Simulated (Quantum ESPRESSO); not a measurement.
# AlN(10-10), stepped through the number of layers, part 3 of 10

What law, if any, do the results for AlN(10-10) follow against the number of layers?

Quantum ESPRESSO 7.5; plane-wave DFT, PBE, GBRV ultrasoft pseudopotentials.

So far. Step 2 (Relaxing cell and ions of the reference):  The last row is no step: it is a fresh SCF in the final cell with a new plane-wave basis, -0 meV from the row before. Step 4 (Relaxing the ions, 2 layers): The relaxation lowers the energy by 155 meV an atom.

**5. Ground state, 2 layers**

A run with the dipole correction and no field is the reference.

m0.f0.in

```
&control
  prefix = 'm0.f0'
  outdir = './out'
  pseudo_dir = './pseudo'
  calculation = 'scf'
  tprnfor = .true.
  tefield = .true.
  dipfield = .true.
/
&system
  ibrav = 0
  nat = 8
  ntyp = 2
  ecutwfc = 40
  ecutrho = 200
  occupations = 'fixed'
  edir = 3
  emaxpos = 0.97
  eopreg = 0.04
  eamp = 0.0
  nbnd = 20
/
&electrons
  conv_thr = 1e-09
  mixing_beta = 0.4
  electron_maxstep = 120
  mixing_mode = 'plain'
/
ATOMIC_SPECIES
  Al  26.9815  al_pbe_v1.uspp.F.UPF
  N   14.0070  n_pbe_v1.2.uspp.F.UPF
CELL_PARAMETERS angstrom
  3.13182983500000 0.00000000000000 0.00000000000000
  0.00000000000000 5.02319053700000 0.00000000000000
  0.00000000000000 0.00000000000000 19.62537428171616
ATOMIC_POSITIONS crystal
  Al  0.500000000000 0.522803455300 0.424249666500
  N   0.500000000000 0.872862571400 0.410334885300
  Al  0.000000000000 -0.003223391600 0.445521390400
  N   0.000000000000 0.371557364900 0.452938161200
  Al  0.000000000000 0.496776608400 0.554478609600
  N   0.000000000000 0.871557364900 0.547061838800
  Al  0.500000000000 0.022803455300 0.575750333500
  N   0.500000000000 0.372862571400 0.589665114700
K_POINTS automatic
  6 4 1 0 0 0
```

Started as:

```bash
$ OMP_NUM_THREADS=1 mpirun -n 4 pw.x -nk 2 -in m0.f0.in > m0.f0.out
```

Log:

```text
[banner, memory and clock lines left out]
Program PWSCF v.7.5 starts
[citation notice left out]

[...]
bravais-lattice index     =            0
     lattice parameter (alat)  =       5.9183  a.u.
     unit-cell volume          =    2083.4945 (a.u.)^3
     number of atoms/cell      =            8
     number of atomic types    =            2
     number of electrons       =        32.00
     number of Kohn-Sham states=           20
     kinetic-energy cutoff     =      40.0000  Ry
     charge density cutoff     =     200.0000  Ry
     scf convergence threshold =      1.0E-09
     mixing beta               =       0.4000
     number of iterations used =            8  plain     mixing
     Exchange-correlation= SLA  PW   PBE  PBE
                           (   1   4   3   4   0   0   0)

[...]
PseudoPot. # 1 for Al read from file:
     ./pseudo/al_pbe_v1.uspp.F.UPF
     Pseudo is Ultrasoft + core correction, Zval =  3.0
     Generated by new atomic code, or converted to UPF format
     Using radial grid of  893 points,  3 beta functions with:
                l(1) =   0
                l(2) =   1
                l(3) =   2
     Q(r) pseudized with  8 coefficients,  rinner =    0.900   0.900   0.900
                                                       0.900   0.900

     PseudoPot. # 2 for N  read from file:
     ./pseudo/n_pbe_v1.2.uspp.F.UPF
     Pseudo is Ultrasoft + core correction, Zval =  5.0
     Generated by new atomic code, or converted to UPF format
     Using radial grid of  729 points,  4 beta functions with:
                l(1) =   0
                l(2) =   0
                l(3) =   1
                l(4) =   1
     Q(r) pseudized with  8 coefficients,  rinner =    0.900   0.900   0.900

     atomic species   valence    mass     pseudopotential
     Al                3.00    26.98150     Al( 1.00)
     N                 5.00    14.00700     N ( 1.00)

     No symmetry found

[...]
number of k points=    14
[...]
Dense  grid:    99591 G-vectors     FFT dimensions: (  27,  45, 180)

     Smooth grid:    71185 G-vectors     FFT dimensions: (  24,  40, 150)

     Initial potential from superposition of free atoms

     starting charge      31.9901, renormalised to      32.0000

     negative rho (up, down):  2.608E-04 0.000E+00

     Adding external electric field

     Computed dipole along edir(3) :
        Dipole                0.0000 Ry au,          0.0000 Debye
        Dipole field          0.0000 Ry au,

        Potential amp.       -0.0000 Ry
        Total length         35.6031 bohr

     Starting wfcs are   32 randomized atomic wfcs

     per-process dynamical memory:    43.9 Mb

     Self-consistent Calculation

     iteration #  1     ecut=    40.00 Ry     beta= 0.40
     Davidson diagonalization with overlap
     ethr =  1.00E-02,  avg # of iterations =  2.9

     negative rho (up, down):  2.876E-04 0.000E+00

     Adding external electric field

     Computed dipole along edir(3) :
        Dipole               -0.0001 Ry au,         -0.0003 Debye
        Dipole field         -0.0000 Ry au,

        Potential amp.        0.0001 Ry
        Total length         35.6031 bohr

     total energy              =    -107.20647462 Ry
     estimated scf accuracy    <       3.17926072 Ry

     iteration #  2     ecut=    40.00 Ry     beta= 0.40
[...]
negative rho (up, down):  4.135E-04 0.000E+00

[...]
Dipole                0.0001 Ry au,          0.0002 Debye
[...]
total energy              =    -107.91604136 Ry
     estimated scf accuracy    <       0.12519846 Ry

     iteration #  3     ecut=    40.00 Ry     beta= 0.40
[...]
negative rho (up, down):  5.309E-04 0.000E+00

[...]
Dipole               -0.0001 Ry au,         -0.0004 Debye
[...]
total energy              =    -107.91584207 Ry
     estimated scf accuracy    <       0.03577860 Ry

     iteration #  4     ecut=    40.00 Ry     beta= 0.40
[...]
negative rho (up, down):  6.269E-04 0.000E+00

[...]
Dipole                0.0001 Ry au,          0.0002 Debye
[...]
total energy              =    -107.91942537 Ry
     estimated scf accuracy    <       0.00528182 Ry

     iteration #  5     ecut=    40.00 Ry     beta= 0.40
[...]
negative rho (up, down):  6.509E-04 0.000E+00

[...]
Dipole               -0.0001 Ry au,         -0.0002 Debye
[...]
total energy              =    -107.91915904 Ry
     estimated scf accuracy    <       0.00140196 Ry

     iteration #  6     ecut=    40.00 Ry     beta= 0.40
[...]
negative rho (up, down):  6.685E-04 0.000E+00

[...]
Dipole                0.0001 Ry au,          0.0004 Debye
[...]
total energy              =    -107.91946515 Ry
     estimated scf accuracy    <       0.00007775 Ry

[...]
iteration # 10     ecut=    40.00 Ry     beta= 0.40
[...]
negative rho (up, down):  6.957E-04 0.000E+00

[...]
Dipole                0.0000 Ry au,          0.0001 Debye
[...]
total energy              =    -107.91947922 Ry
     estimated scf accuracy    <       0.00000052 Ry

     iteration # 11     ecut=    40.00 Ry     beta= 0.40
[...]
negative rho (up, down):  6.974E-04 0.000E+00

[...]
Dipole                0.0000 Ry au,          0.0000 Debye
[...]
total energy              =    -107.91947920 Ry
     estimated scf accuracy    <       0.00000014 Ry

     iteration # 12     ecut=    40.00 Ry     beta= 0.40
[...]
negative rho (up, down):  6.983E-04 0.000E+00

[...]
Dipole                0.0000 Ry au,          0.0000 Debye
[...]
total energy              =    -107.91947924 Ry
     estimated scf accuracy    <       0.00000001 Ry

     iteration # 13     ecut=    40.00 Ry     beta= 0.40
[...]
negative rho (up, down):  6.998E-04 0.000E+00

[...]
Dipole                0.0000 Ry au,          0.0000 Debye
[...]
End of self-consistent calculation

          k = 0.0000 0.0000 0.0000 (  8879 PWs)   bands (ev):

   -17.1619 -16.0402 -14.9218 -14.4106  -7.9492  -6.7058  -6.2882  -4.9619
    -4.5615  -3.9221  -3.4787  -2.9228  -2.8679  -2.7413  -2.6227  -2.2165
     0.4161   1.7328   3.1218   3.4730

          k = 0.0000 0.1559 0.0000 (  8863 PWs)   bands (ev):

   -16.9536 -16.0261 -15.1478 -14.6259  -7.3175  -6.9858  -5.5835  -5.3163
    -4.4295  -3.9311  -3.7813  -3.2783  -3.0063  -2.7897  -2.7436  -2.2308
     1.0524   1.7794   3.2106   3.4656

[...]
highest occupied, lowest unoccupied level (ev):    -2.1139    0.4161

!    total energy              =    -107.91947924 Ry
     estimated scf accuracy    <          5.0E-10 Ry

     The total energy is the sum of the following terms:
     one-electron contribution =    -794.99098596 Ry
     hartree contribution      =     407.14749793 Ry
     xc contribution           =     -39.35948069 Ry
     ewald contribution        =     319.28348948 Ry
     electric field correction =       0.00000000 Ry

     convergence has been achieved in  13 iterations

     negative rho (up, down):  6.998E-04 0.000E+00

     Forces acting on atoms (cartesian axes, Ry/au):

     atom    1 type  1   force =    -0.00000000    0.00004114    0.00000073
     atom    2 type  2   force =     0.00000001    0.00002927    0.00000062
     atom    3 type  1   force =    -0.00000001   -0.00006045    0.00000260
     atom    4 type  2   force =     0.00000001    0.00000832   -0.00000085
     atom    5 type  1   force =     0.00000000    0.00001151   -0.00000105
     atom    6 type  2   force =     0.00000001    0.00001724    0.00000230
     atom    7 type  1   force =    -0.00000001   -0.00005102   -0.00000093
     atom    8 type  2   force =    -0.00000002    0.00000399   -0.00000343

     Total force =     0.000097     Total SCF correction =     0.000035
     SCF correction compared to forces is large: reduce conv_thr to get better values

[...]
```

It took 16 s on 4 MPI ranks of Arm Neoverse V1, shared host; peak memory 0.4 GiB; 65 s of CPU time.

Numbers from this step:

| Property | Result |
| --- | --- |
| free energy | -1468.3193 eV |
| dipole along the normal | 0 e·Å |
| conduction bottom, on the run's zero | 0.4161 eV |
| gap by band count | 2.530 eV |

**6. Electrostatic potential, 2 layers**

plot_num = 11 writes the bare and Hartree potential, from which vacuum levels or, in a crystal, the mean potential are read.

m0.f0.pot.in

```
&inputpp
  prefix = 'm0.f0'
  outdir = './out'
  filplot = 'm0.f0.pot.dat'
  plot_num = 11
/
```

Started as:

```bash
$ OMP_NUM_THREADS=1 mpirun -n 4 pp.x -in m0.f0.pot.in > m0.f0.pot.out
```

Log:

```text
[banner, memory and clock lines left out]
Program POST-PROC v.7.5 starts

          URL

     ./out/m0.f0.save/

     IMPORTANT: XC functional enforced from input :
     Exchange-correlation= PBE
                           (   1   4   3   4   0   0   0)
     Any further DFT definition will be discarded
     Please, verify this is what you really want

     negative rho (up, down):  6.998E-04 0.000E+00

     Adding external electric field

     Computed dipole along edir(3) :
        Dipole                0.0000 Ry au,          0.0000 Debye
        Dipole field          0.0000 Ry au,

        Potential amp.       -0.0000 Ry
        Total length         35.6031 bohr

     Calling punch_plot, plot_num =  11

     Adding external electric field

     Computed dipole along edir(3) :
        Dipole                0.0000 Ry au,          0.0000 Debye
        Dipole field          0.0000 Ry au,

        Potential amp.       -0.0000 Ry
        Total length         35.6031 bohr

     Writing data to file  m0.f0.pot.dat
     Message from routine chdens:
     namelist plot not found or invalid, exiting
```

The job ended after 0.87 s (4 MPI ranks; peak memory 0.09 GiB).

This step gave:

```
slope of the potential above                                          : 2.07e-5 eV/Å
upper vacuum line continued to the top atoms, over the valence top    : 5.650 eV
slope of the potential below                                          : -1.83e-5 eV/Å
lower vacuum line continued to the bottom atoms, over the valence top : 5.650 eV
vacuum level at the upper face over the valence top of the mesh       : 5.650 eV
vacuum level at the lower face over the valence top of the mesh       : 5.651 eV
```

Electrostatic potential energy of an electron, with the sawtooth; zero at the highest filled level of the SCF mesh. Table of potential energy, planar mean by z:

```csv
z (Å),"potential energy, planar mean (eV)"
0.0,5.65
0.5,5.65
1.0,5.65
1.5,5.65
2.0,5.65
2.5,5.65
3.0,5.65
3.5,5.65
4.0,5.65
4.5,5.65
5.0,5.65
5.5,5.63
6.0,5.58
6.5,5.38
7.0,4.56
7.5,1.02
8.0,-9.14
8.5,-12.8
9.0,-10.1
9.5,-0.168
10.0,0.931
10.5,-7.42
11.0,-13.1
11.5,-11.0
12.0,-1.05
12.5,4.08
13.0,5.27
13.5,5.56
14.0,5.63
14.5,5.64
15.0,5.65
15.5,5.65
16.0,5.65
16.5,5.65
17.0,5.65
17.5,5.65
18.0,5.65
18.5,5.65
19.0,5.65
19.5,5.65
```

**7. SCF with pw.x, 2 layers: field 0.1 V/Å**

The same atoms in a field; the change of the dipole measures the screening.

m0.f1.in is the input of step 5 with these lines changed:

```diff
@@ -1,3 +1,3 @@
 &control
-  prefix = 'm0.f0'
+  prefix = 'm0.f1'
   outdir = './out'
@@ -19,3 +19,3 @@
   eopreg = 0.04
-  eamp = 0.0
+  eamp = 0.00194469
   nbnd = 20
@@ -27,2 +27,3 @@
   mixing_mode = 'plain'
+  startingpot = 'file'
 /
```

Started as:

```bash
$ cp -r out/m0.f0.save out/m0.f1.save
$ OMP_NUM_THREADS=1 mpirun -n 4 pw.x -nk 2 -in m0.f1.in > m0.f1.out
```

Log:

```text
[banner, memory and clock lines left out]
Program PWSCF v.7.5 starts
[citation notice left out]

[...]
bravais-lattice index     =            0
     lattice parameter (alat)  =       5.9183  a.u.
     unit-cell volume          =    2083.4945 (a.u.)^3
     number of atoms/cell      =            8
     number of atomic types    =            2
     number of electrons       =        32.00
     number of Kohn-Sham states=           20
     kinetic-energy cutoff     =      40.0000  Ry
     charge density cutoff     =     200.0000  Ry
     scf convergence threshold =      1.0E-09
     mixing beta               =       0.4000
     number of iterations used =            8  plain     mixing
     Exchange-correlation= SLA  PW   PBE  PBE
                           (   1   4   3   4   0   0   0)

[...]
PseudoPot. # 1 for Al read from file:
     ./pseudo/al_pbe_v1.uspp.F.UPF
     Pseudo is Ultrasoft + core correction, Zval =  3.0
     Generated by new atomic code, or converted to UPF format
     Using radial grid of  893 points,  3 beta functions with:
                l(1) =   0
                l(2) =   1
                l(3) =   2
     Q(r) pseudized with  8 coefficients,  rinner =    0.900   0.900   0.900
                                                       0.900   0.900

     PseudoPot. # 2 for N  read from file:
     ./pseudo/n_pbe_v1.2.uspp.F.UPF
     Pseudo is Ultrasoft + core correction, Zval =  5.0
     Generated by new atomic code, or converted to UPF format
     Using radial grid of  729 points,  4 beta functions with:
                l(1) =   0
                l(2) =   0
                l(3) =   1
                l(4) =   1
     Q(r) pseudized with  8 coefficients,  rinner =    0.900   0.900   0.900

     atomic species   valence    mass     pseudopotential
     Al                3.00    26.98150     Al( 1.00)
     N                 5.00    14.00700     N ( 1.00)

     No symmetry found

[...]
number of k points=    14
[...]
Dense  grid:    99591 G-vectors     FFT dimensions: (  27,  45, 180)

     Smooth grid:    71185 G-vectors     FFT dimensions: (  24,  40, 150)

     The initial density is read from file :
     ./out/m0.f1.save/charge-density

     negative rho (up, down):  6.998E-04 0.000E+00

     Adding external electric field

     Computed dipole along edir(3) :
        Dipole                0.0000 Ry au,          0.0000 Debye
        Dipole field          0.0000 Ry au,

        E field amplitude [Ha a.u.]:  1.9447E-03
        Potential amp.        0.1385 Ry
        Total length         35.6031 bohr

     Starting wfcs are   32 randomized atomic wfcs

     per-process dynamical memory:    44.0 Mb

     Self-consistent Calculation

     iteration #  1     ecut=    40.00 Ry     beta= 0.40
     Davidson diagonalization with overlap
     c_bands:  1 eigenvalues not converged
     ethr =  1.00E-05,  avg # of iterations = 16.7

     negative rho (up, down):  6.984E-04 0.000E+00

     Adding external electric field

     Computed dipole along edir(3) :
        Dipole                0.1508 Ry au,          0.3833 Debye
        Dipole field          0.0009 Ry au,

        E field amplitude [Ha a.u.]:  1.9447E-03
        Potential amp.        0.0737 Ry
        Total length         35.6031 bohr

     total energy              =    -107.91834892 Ry
     estimated scf accuracy    <       0.00304525 Ry

     iteration #  2     ecut=    40.00 Ry     beta= 0.40
[...]
negative rho (up, down):  6.986E-04 0.000E+00

[...]
Dipole                0.0817 Ry au,          0.2076 Debye
[...]
E field amplitude [Ha a.u.]:  1.9447E-03
[...]
total energy              =    -107.91917654 Ry
     estimated scf accuracy    <       0.00324482 Ry

     iteration #  3     ecut=    40.00 Ry     beta= 0.40
[...]
negative rho (up, down):  6.988E-04 0.000E+00

[...]
Dipole                0.0803 Ry au,          0.2042 Debye
[...]
E field amplitude [Ha a.u.]:  1.9447E-03
[...]
total energy              =    -107.91963144 Ry
     estimated scf accuracy    <       0.00000721 Ry

     iteration #  4     ecut=    40.00 Ry     beta= 0.40
[...]
negative rho (up, down):  6.989E-04 0.000E+00

[...]
Dipole                0.0821 Ry au,          0.2088 Debye
[...]
E field amplitude [Ha a.u.]:  1.9447E-03
[...]
total energy              =    -107.91964079 Ry
     estimated scf accuracy    <       0.00000586 Ry

     iteration #  5     ecut=    40.00 Ry     beta= 0.40
[...]
negative rho (up, down):  6.992E-04 0.000E+00

[...]
Dipole                0.0835 Ry au,          0.2123 Debye
[...]
E field amplitude [Ha a.u.]:  1.9447E-03
[...]
total energy              =    -107.91964138 Ry
     estimated scf accuracy    <       0.00000025 Ry

     iteration #  6     ecut=    40.00 Ry     beta= 0.40
[...]
negative rho (up, down):  6.992E-04 0.000E+00

[...]
Dipole                0.0832 Ry au,          0.2116 Debye
[...]
E field amplitude [Ha a.u.]:  1.9447E-03
[...]
total energy              =    -107.91964140 Ry
     estimated scf accuracy    <       0.00000054 Ry

     iteration #  7     ecut=    40.00 Ry     beta= 0.40
[...]
negative rho (up, down):  6.993E-04 0.000E+00

[...]
Dipole                0.0833 Ry au,          0.2117 Debye
[...]
E field amplitude [Ha a.u.]:  1.9447E-03
[...]
total energy              =    -107.91964150 Ry
     estimated scf accuracy    <          5.6E-09 Ry

     iteration #  8     ecut=    40.00 Ry     beta= 0.40
[...]
negative rho (up, down):  6.993E-04 0.000E+00

[...]
Dipole                0.0834 Ry au,          0.2120 Debye
[...]
E field amplitude [Ha a.u.]:  1.9447E-03
[...]
total energy              =    -107.91964149 Ry
     estimated scf accuracy    <       0.00000003 Ry

     iteration #  9     ecut=    40.00 Ry     beta= 0.40
[...]
negative rho (up, down):  6.993E-04 0.000E+00

[...]
Dipole                0.0834 Ry au,          0.2121 Debye
[...]
E field amplitude [Ha a.u.]:  1.9447E-03
[...]
End of self-consistent calculation

          k = 0.0000 0.0000 0.0000 (  8879 PWs)   bands (ev):

   -17.1482 -16.0261 -14.9090 -14.3955  -7.9355  -6.6919  -6.2741  -4.9480
    -4.5479  -3.9078  -3.4654  -2.9110  -2.8554  -2.7262  -2.6066  -2.2016
     0.4269   1.7450   2.9294   3.5661

          k = 0.0000 0.1559 0.0000 (  8863 PWs)   bands (ev):

   -16.9400 -16.0119 -15.1350 -14.6108  -7.3040  -6.9716  -5.5696  -5.3023
    -4.4160  -3.9168  -3.7676  -3.2646  -2.9948  -2.7762  -2.7271  -2.2158
     1.0599   1.7966   3.2072   3.3052

[...]
highest occupied, lowest unoccupied level (ev):    -2.0989    0.4269

!    total energy              =    -107.91964150 Ry
     estimated scf accuracy    <          1.7E-10 Ry

     The total energy is the sum of the following terms:
     one-electron contribution =    -794.98957456 Ry
     hartree contribution      =     407.14613459 Ry
     xc contribution           =     -39.35940845 Ry
     ewald contribution        =     319.28348948 Ry
     electric field correction =      -0.00028255 Ry

     convergence has been achieved in   9 iterations

     negative rho (up, down):  6.993E-04 0.000E+00

     Forces acting on atoms (cartesian axes, Ry/au):

     atom    1 type  1   force =     0.00000000   -0.00027513    0.00141276
     atom    2 type  2   force =    -0.00000001   -0.00000994   -0.00156804
     atom    3 type  1   force =     0.00000000    0.00006866    0.00166421
     atom    4 type  2   force =    -0.00000000   -0.00000476   -0.00152095
     atom    5 type  1   force =     0.00000000   -0.00010898    0.00166650
     atom    6 type  2   force =     0.00000000    0.00002858   -0.00152468
     atom    7 type  1   force =     0.00000000    0.00025176    0.00143886
     atom    8 type  2   force =    -0.00000000    0.00004980   -0.00156866

     Total force =     0.004397     Total SCF correction =     0.000012

[...]
```

It took 15 s on 4 MPI ranks; peak memory 0.4 GiB; 59 s of CPU time.

This step gave:

| Item | Value |
| --- | --- |
| free energy | -1468.3215 eV |
| dipole along the normal | 0.04416 e·Å |
| valence top, on the run's zero | -2.099 eV |
| conduction bottom, on the run's zero | 0.4269 eV |
| gap by band count | 2.526 eV |

[end of part 3 of 10]

[Logs are printed without paths, hosts, clocks, repeated set-up lines and the standing remarks that a program may print on its own settings, such as how far it seeks lower states.]

[Hosts, paths, dates, database ids (printed as entryN), source tags and the programs' standing remarks are cut or masked in the printed files.]

[Maps of the electrostatic potential energy from the unnamed code leave out the sawtooth potential of an applied field or a dipole correction, so their vacuum need not be flat; planar profiles and work functions include it.]
